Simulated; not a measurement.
Molecular dynamics on a 1×1×1 supercell (4 atoms) of MgCAs2 (ordering on zincblende), relaxed with r2SCAN. Forces come from PBEsol in a PAW code: constant energy and volume (NVE), velocities drawn at 2200 K, steps of 3 fs. Spin polarisation is off, nuclei are classical, and the run is far too short for thermal averages. The structure comes from a prototype and may be hypothetical.

```yaml
crystal:
  lattice:
    - [1.5390595442, 0.8885764421, 8.7365915747]
    - [-1.5390595442, 0.8885764421, 8.7365915747]
    - [0.0, -1.7771528843, 8.7365915747]
  atoms:
    - { symbol: Mg, position: [0.9736400194, -0.0263599806, -0.0263599806] }
    - { symbol: C, position: [0.4946589909, 0.4946589909, 0.4946589909] }
    - { symbol: As, position: [0.4188659016, 0.4188659016, 0.4188659016] }
    - { symbol: As, position: [0.8628350881, 0.8628350881, 0.8628350881] }
kpoints:
  mp_grid: { grid: [6, 6, 6] }
hamiltonian:
  xc: pbesol
scf:
  occupations: { method: fermi_dirac, width: 0.19 }
md:
  ensemble: nve
  temperature: 2200
  timestep: 3.0
  n_steps: 40
  initial_velocities: maxwell_boltzmann
  seed: 8385
```

Run as `dft run input.yaml --threads 4 --pin off --max-ram 3686MiB --backend cpu --events-out ev --progress --plain --runs-dir out`. It took 4.9 min on 4 threads of Arm Neoverse N1 (shared host), load about 0.9 per core; peak host memory 0.7 GiB.

```
step  t (fs)  T (K)  free energy F from step 0 (meV/atom)  kinetic energy (meV/atom)  largest force (eV/Å)
   0       0   2200                                   0.0                      213.3                  0.10
   1       3   2076                                  12.7                      201.3                  1.10
   2       6   1758                                  44.6                      170.4                  1.96
   3       9   1381                                  81.9                      133.9                  2.53
   4      12   1071                                 112.4                      103.8                  2.80
   5      15    898                                 129.1                       87.1                  2.74
   6      18    863                                 132.2                       83.7                  2.44
   7      21    914                                 126.9                       88.6                  2.33
   8      24    994                                 118.9                       96.4                  2.60
   9      27   1080                                 110.7                      104.7                  2.89
  10      30   1188                                 100.5                      115.2                  3.16
  11      33   1355                                  84.3                      131.4                  3.19
  12      36   1569                                  62.7                      152.1                  2.79
  13      39   1723                                  46.8                      167.0                  2.02
  14      42   1677                                  50.9                      162.5                  1.55
  15      45   1404                                  78.3                      136.1                  2.54
  16      48   1050                                 114.1                      101.8                  3.40
  17      51    817                                 137.3                       79.2                  3.67
  18      54    789                                 139.4                       76.5                  3.34
  19      57    895                                 128.4                       86.8                  2.76
  20      60   1022                                 115.9                       99.0                  2.36
  21      63   1118                                 106.7                      108.4                  2.24
  22      66   1189                                  99.9                      115.3                  2.13
  23      69   1236                                  95.2                      119.8                  2.12
  24      72   1229                                  95.6                      119.1                  2.02
  25      75   1127                                 105.4                      109.2                  1.96
  26      78    927                                 125.1                       89.8                  2.07
  27      81    672                                 150.2                       65.2                  2.38
  28      84    432                                 173.9                       41.9                  2.79
  29      87    281                                 188.9                       27.3                  3.10
  30      90    287                                 188.6                       27.8                  3.18
  31      93    464                                 170.9                       45.0                  2.84
  32      96    738                                 143.4                       71.6                  2.37
  33      99    976                                 119.8                       94.6                  2.07
  34     102   1088                                 109.1                      105.5                  2.15
  35     105   1078                                 110.5                      104.5                  2.41
  36     108   1012                                 117.3                       98.1                  2.56
  37     111    945                                 123.8                       91.6                  2.51
  38     114    884                                 129.4                       85.7                  2.27
  39     117    805                                 136.9                       78.0                  2.35
  40     120    702                                 147.2                       68.1                  2.81
```

The temperature starts at 2200 K, is lowest at step 29 (281 K, 87 fs) and ends at 702 K. The atoms start on their lattice sites with kinetic energy alone, so much of it first passes into potential energy. The conserved energy stays within 3.21 meV an atom. By the last step the atoms have moved 0.54 Å in the root mean square, the drift of the whole cell taken out, 0.86 Å at most.

Positions (Å) and forces (eV/Å) at step 40:
```
Mg   2.376   1.128   8.299    -0.128  -0.024  -0.016
C   -0.479  -0.121  12.871     2.602   1.021   0.303
As   0.091   0.024  10.898    -0.693  -0.230   0.574
As  -0.286  -0.083  22.628    -1.781  -0.768  -0.861
```

Overlapping bands make a metal at that level, for which these meshes are coarse; small forces, stresses and energy differences are uncertain. A small overlap in a semilocal functional can be an artefact that a hybrid or GW lifts.
